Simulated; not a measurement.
This guess for Sb5S2 is about to be relaxed.

```cif
data_structure
_symmetry_space_group_name_H-M 'R-3m:H'
_symmetry_Int_Tables_number 166
_cell_length_a 6.2966
_cell_length_b 6.2966
_cell_length_c 20.3702
_cell_angle_alpha 90.000
_cell_angle_beta 90.000
_cell_angle_gamma 120.000
_cell_volume 699.41
loop_
_atom_site_label
_atom_site_type_symbol
_atom_site_symmetry_multiplicity
_atom_site_Wyckoff_symbol
_atom_site_fract_x
_atom_site_fract_y
_atom_site_fract_z
_atom_site_occupancy
Sb1 Sb 9 e 0.50000 0.00000 0.00000 1
Sb2 Sb 3 a 0.00000 0.00000 0.00000 1
Sb3 Sb 3 b 0.33333 0.66667 0.16667 1
S1 S 6 c 0.66667 0.33333 0.16483 1
```

All numbers below come from DFT PBE, scalar-relativistic, plane waves, PAW. Cutoff 420 eV, Gaussian smearing, Γ-centred meshes. Cell and atoms relax first on a coarse mesh, the cell is then made exact in the group found at 0.06 to 0.08 Å, and last on a converged mesh; the steps can't lower the symmetry of their start. No spin polarisation.

A guess keeps its type if space group and coordination stay and the shape of the cell changes little (axis ratios within about 15 %, angles within 6°); the volume may change.

Task: Will the relaxed cell still be of the starting type?

Result: It doesn't keep its type. The symmetry stays R-3m (No. 166). The volume per atom shrinks by 14.7 %, from 33.3 to 28.4 Å³. The shortest distance goes from 3.15 Å (Sb–Sb) to 2.73 Å (Sb–S). The ratio c/a of the conventional cell changes by a factor of 0.60. Counting neighbours within 15 % of an atom's shortest distance, the start has S 10, Sb 6/8/12 and the end S 4, Sb 2/4/6. In detail, at the end around Sb on a site of symmetry 2/m lie 2 S at 2.73 Å, 2 Sb at 3.07 Å and 6 Sb at 3.54 Å; Sb on a site of symmetry -3m has 2 S at 2.77 Å and 6 Sb at 3.54 Å; around S lie 4 Sb at 2.73–2.77 Å; 1 more site not described.

```
CELL_PARAMETERS angstrom
3.54044 2.04407 4.57958
-3.54044 2.04407 4.57958
0.00000 -4.08815 4.57958
ATOMIC_POSITIONS crystal
Sb 0.50000 0.50000 0.00000
Sb 0.00000 0.50000 0.50000
Sb 0.50000 0.00000 0.50000
Sb 0.00000 0.00000 0.00000
Sb 0.50000 0.50000 0.50000
S 0.79860 0.79860 0.79860
S 0.20140 0.20140 0.20140
```

The last run used a 6×6×6 mesh for its 7-atom cell and Gaussian smearing of 0.10 eV. Spin–orbit coupling, which can matter for Sb, is left out. An odd number of electrons in the primitive cell allows no gap without spin; a larger cell or a magnetic state could open one. A structure relaxed within its symmetry needn't be a true minimum. Another cell of the same search, in R-3m, lies 149 meV/atom lower, so this cell isn't the stable form at this level.

In counts of neighbours, a slash parts the counts of unlike sites.

Time and hardware: 3 of the runs behind this (PBE cell relaxation; inputs of 7 atoms) took 64 s to 10 min of wall time each, on one thread of Arm Neoverse V1. Launch command: `dft run input.yaml --threads 1 --pin off --max-ram 2560MiB --backend cpu --events-out ev --progress --plain --runs-dir out`. The hosts were shared, so the times are rough. The program was a development build.
